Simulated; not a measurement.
Eigenvalues along a path: LuP (rocksalt type)

```
Lu P
1.0
     0.00000    2.11698    2.11698
     2.11698    0.00000    2.11698
     2.11698    2.11698    0.00000
Lu P
1 1
Cartesian
  0.0000 0.0000 0.0000
  2.1170 2.1170 2.1170
```

The cell comes from a relaxation on PAW files under the same functional, begun from a prototype that needn't be the stable phase.

Computed with an electronic-structure code; functional PBE, scalar-relativistic. Settings: a Γ-centred 14×14×14 k mesh, Fermi–Dirac smearing of 0.1 eV, no spin polarisation. Methods: PAW: frozen-core files, cutoff 420 eV.

This run: volume at 0.45 of the series' base cell.

Spin–orbit coupling is left out, which matters for the heavy atoms. The structure type is held throughout; the real material can change phase at far lower pressure.

Path points, in fractions of the reciprocal vectors: Γ (0.000, 0.000, 0.000), X (0.500, 0.000, 0.500), U (0.625, 0.250, 0.625), K (0.375, 0.375, 0.750), L (0.500, 0.500, 0.500), W (0.500, 0.250, 0.750). The distance column jumps between branches of the path. Levels in eV from the Fermi level; bands 5 to 17, counted from the lowest band of the run. The gap is zero, the pressure 298.5 GPa.

```
# k(1/Å) point b5 b6 b7 b8 b9 b10 b11 b12 b13 b14 b15 b16 b17
0.000 Γ -14.89 -5.01 -5.01 -5.01 -4.60 -4.19 -4.19 -4.19 -1.04 -1.04 -1.04 1.12 1.12
0.185 - -14.58 -5.08 -5.00 -5.00 -4.61 -4.21 -4.21 -4.20 -1.28 -0.96 -0.96 -0.26 1.21
0.371 - -13.78 -5.31 -4.96 -4.96 -4.64 -4.27 -4.27 -4.24 -2.03 -1.90 -0.74 -0.74 1.49
0.556 - -12.77 -5.75 -4.90 -4.90 -4.69 -4.34 -4.34 -4.29 -3.22 -2.64 -0.40 -0.40 1.93
0.742 - -12.04 -5.98 -4.83 -4.83 -4.80 -4.38 -4.38 -4.34 -3.75 -3.32 0.07 0.07 2.47
0.927 - -12.03 -5.39 -4.99 -4.78 -4.78 -4.40 -4.40 -4.39 -3.87 -3.80 0.65 0.65 3.06
1.113 - -12.47 -5.23 -4.74 -4.74 -4.61 -4.43 -4.39 -4.39 -4.06 -3.31 1.27 1.27 3.61
1.298 - -12.88 -5.43 -4.72 -4.72 -4.46 -4.45 -4.37 -4.37 -4.17 -2.02 1.80 1.80 4.00
1.484 X -13.04 -5.51 -4.72 -4.72 -4.46 -4.44 -4.37 -4.37 -4.20 -1.37 2.02 2.02 4.15
1.550 - -13.01 -5.49 -4.72 -4.72 -4.46 -4.44 -4.37 -4.37 -4.20 -1.39 1.79 1.98 4.41
1.615 - -12.93 -5.43 -4.73 -4.72 -4.46 -4.44 -4.37 -4.37 -4.20 -1.45 1.30 1.86 5.00
1.681 - -12.79 -5.35 -4.75 -4.72 -4.46 -4.44 -4.37 -4.37 -4.20 -1.55 0.73 1.68 5.73
1.746 - -12.60 -5.24 -4.77 -4.72 -4.46 -4.45 -4.37 -4.36 -4.21 -1.68 0.16 1.50 6.53
1.812 - -12.37 -5.14 -4.80 -4.72 -4.47 -4.45 -4.37 -4.36 -4.21 -1.84 -0.40 1.34 7.38
1.878 - -12.10 -5.09 -4.81 -4.72 -4.47 -4.46 -4.37 -4.35 -4.21 -2.03 -0.93 1.26 8.15
1.943 - -11.80 -5.15 -4.76 -4.73 -4.47 -4.46 -4.37 -4.34 -4.21 -2.22 -1.41 1.28 7.67
2.009 U -11.48 -5.31 -4.74 -4.70 -4.48 -4.47 -4.37 -4.33 -4.21 -2.42 -1.86 1.44 7.17
2.917 K -11.48 -5.31 -4.74 -4.70 -4.48 -4.47 -4.37 -4.33 -4.21 -2.42 -1.86 1.44 7.17
3.114 - -10.46 -6.14 -4.81 -4.58 -4.51 -4.49 -4.37 -4.28 -4.25 -2.98 -2.89 2.81 5.58
3.311 - -9.57 -7.14 -4.97 -4.56 -4.53 -4.48 -4.38 -4.35 -4.20 -3.43 -3.32 4.02 5.28
3.508 - -9.79 -7.16 -5.12 -4.63 -4.57 -4.50 -4.47 -4.30 -4.02 -3.53 -3.35 2.61 6.72
3.704 - -11.03 -6.29 -5.17 -4.78 -4.64 -4.46 -4.43 -4.25 -3.64 -3.26 -3.13 1.38 4.84
3.901 - -12.40 -5.57 -5.12 -4.88 -4.65 -4.39 -4.36 -4.22 -2.85 -2.69 -2.60 0.38 2.80
4.098 - -13.64 -5.21 -5.06 -4.95 -4.63 -4.31 -4.29 -4.20 -2.06 -1.76 -1.50 -0.39 1.28
4.295 - -14.55 -5.06 -5.03 -5.00 -4.61 -4.23 -4.22 -4.19 -1.37 -1.05 -0.87 -0.03 0.80
4.491 Γ -14.89 -5.01 -5.01 -5.01 -4.60 -4.19 -4.19 -4.19 -1.04 -1.04 -1.04 1.12 1.12
4.652 - -14.66 -5.03 -5.01 -5.01 -4.61 -4.21 -4.21 -4.19 -1.29 -0.97 -0.97 0.55 0.55
4.813 - -14.03 -5.11 -5.02 -5.02 -4.62 -4.27 -4.27 -4.19 -1.89 -1.24 -1.24 0.23 0.23
4.973 - -13.12 -5.26 -5.03 -5.03 -4.63 -4.34 -4.34 -4.18 -2.58 -2.07 -2.07 0.85 0.85
5.134 - -12.09 -5.55 -5.05 -5.05 -4.62 -4.41 -4.41 -4.18 -3.17 -2.89 -2.89 1.89 1.89
5.295 - -11.04 -5.98 -5.06 -5.06 -4.58 -4.46 -4.46 -4.18 -3.55 -3.55 -3.55 3.19 3.19
5.455 - -10.09 -6.52 -5.08 -5.08 -4.51 -4.50 -4.50 -4.18 -4.02 -4.02 -3.76 4.51 4.70
5.616 - -9.34 -7.05 -5.11 -5.11 -4.54 -4.54 -4.45 -4.28 -4.28 -4.17 -3.86 5.28 6.28
5.777 L -9.00 -7.31 -5.12 -5.12 -4.57 -4.57 -4.42 -4.35 -4.35 -4.17 -3.89 5.76 7.24
5.908 - -8.85 -7.63 -5.08 -4.93 -4.56 -4.56 -4.42 -4.35 -4.35 -4.14 -3.83 5.46 7.06
6.039 - -8.45 -8.30 -4.98 -4.67 -4.56 -4.53 -4.39 -4.35 -4.34 -4.00 -3.65 4.99 6.34
6.170 - -9.03 -7.86 -4.85 -4.60 -4.56 -4.49 -4.36 -4.35 -4.32 -3.73 -3.41 4.67 5.34
6.301 - -9.71 -7.19 -4.71 -4.58 -4.57 -4.46 -4.35 -4.34 -4.28 -3.34 -3.27 4.46 4.56
6.432 - -10.27 -6.55 -4.58 -4.58 -4.54 -4.45 -4.33 -4.33 -4.26 -3.25 -2.94 3.93 4.61
6.564 - -10.69 -6.06 -4.59 -4.58 -4.43 -4.43 -4.33 -4.23 -4.16 -3.31 -2.75 3.92 4.75
6.695 - -10.95 -5.78 -4.59 -4.59 -4.42 -4.41 -4.33 -4.21 -3.77 -3.38 -2.88 4.44 4.87
6.826 W -11.03 -5.69 -4.59 -4.59 -4.41 -4.41 -4.33 -4.21 -3.41 -3.41 -3.16 4.92 4.92
6.919 - -11.14 -5.60 -4.63 -4.56 -4.42 -4.41 -4.33 -4.21 -3.79 -3.07 -3.02 4.23 5.69
7.011 - -11.43 -5.37 -4.68 -4.53 -4.42 -4.40 -4.34 -4.21 -4.14 -2.76 -2.65 3.64 6.51
7.104 - -11.81 -5.13 -4.77 -4.51 -4.47 -4.43 -4.36 -4.34 -4.21 -2.30 -2.20 3.13 6.64
7.197 - -12.20 -4.95 -4.95 -4.61 -4.49 -4.44 -4.38 -4.35 -4.21 -1.99 -1.43 2.73 6.38
7.290 - -12.54 -5.17 -4.84 -4.67 -4.47 -4.44 -4.37 -4.36 -4.21 -1.73 -0.49 2.41 5.96
7.382 - -12.81 -5.35 -4.77 -4.70 -4.46 -4.44 -4.37 -4.36 -4.20 -1.53 0.53 2.19 5.34
7.475 - -12.98 -5.47 -4.73 -4.71 -4.46 -4.44 -4.37 -4.37 -4.20 -1.41 1.50 2.06 4.59
7.568 X -13.04 -5.51 -4.72 -4.72 -4.46 -4.44 -4.37 -4.37 -4.20 -1.37 2.02 2.02 4.15
```

Run time: the run behind this (2 atoms in its input) took 1.9 s of wall time on one thread of AMD EPYC 9R45 (Zen 5), with a peak memory of 0.4 GiB. The command was `dft run input.yaml --threads 1 --pin off --max-ram 2048MiB --backend cpu --events-out ev --progress --plain --runs-dir out`. The host was shared, and the program was a development build.
